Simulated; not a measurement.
**NbN under strain: Electric field gradients**

The cell is a structure deposited in the COD, relaxed with PBE at fixed cell and then changed (z stretched by 2 %, ions relaxed).

```cif
data_structure
_symmetry_space_group_name_H-M 'P 1'
_symmetry_Int_Tables_number 1
_cell_length_a 2.9670
_cell_length_b 2.9670
_cell_length_c 5.6488
_cell_angle_alpha 90.000
_cell_angle_beta 90.000
_cell_angle_gamma 120.000
_cell_volume 43.06
loop_
_atom_site_label
_atom_site_type_symbol
_atom_site_fract_x
_atom_site_fract_y
_atom_site_fract_z
_atom_site_occupancy
Nb1 Nb 0.33333 0.66667 0.25000 1
Nb2 Nb 0.66667 0.33333 0.75000 1
N3 N 0.00000 0.00000 0.00000 1
N4 N 0.00000 0.00000 0.50000 1
```

Sites (sets of like atoms) are named by element and the number of their first atom in this list.

All values are calculated (DFT, PBE, plane waves and PAW, scalar-relativistic, collinear spin, 420 eV cutoff, Γ-centred 18×18×9 k-points, Fermi–Dirac smearing 0.05 eV), not measured. Start moments as typed (μB): 2 on each Nb, none on the rest.

C_Q = eQV_zz/h, which is 24.18 MHz for Q = 1 b and V_zz = 10²¹ V/m²; η = (V_xx − V_yy)/V_zz.

93Nb: I = 9/2, Q = -320.0 mb; 14N: I = 1, Q = 20.44 mb. Nuclear quadrupole moments: year-2017 set (Pyykkö).

(1) What field gradients does the calculation give at each kind of site?

## Answers

(1) 

```
site  atoms (order as listed)     first shell  V_zz (10²¹ V/m²)     η  C_Q (MHz)
  Nb                     1, 2   6 N at 2.22 Å              4.01  0.00      -31.0
   N                     3, 4  6 Nb at 2.22 Å             -0.51  0.00     -0.250
```

An axis of threefold or higher order runs through Nb and N, so V_zz lies along it and η is zero.

The run finds no gap above 0.1 eV (a metal, or nearly one), so the gradients can move by 10 % or more with the k-mesh. Without spin–orbit coupling (the program notes it for Nb) the gradients can shift by some per cent, and by up to a factor of two, as the program warns. The start moments die out, and the run ends without spin.

The relaxation (1 step) took 19 s of wall time (19 s of CPU time) and 0.67 GiB at its peak, on 1 thread of AMD EPYC 9R14 (Zen 4) (x86_64; 16 cores open to the job, memory cap 3.0 GiB, no GPU), a shared host with a load of 0.5 a core.
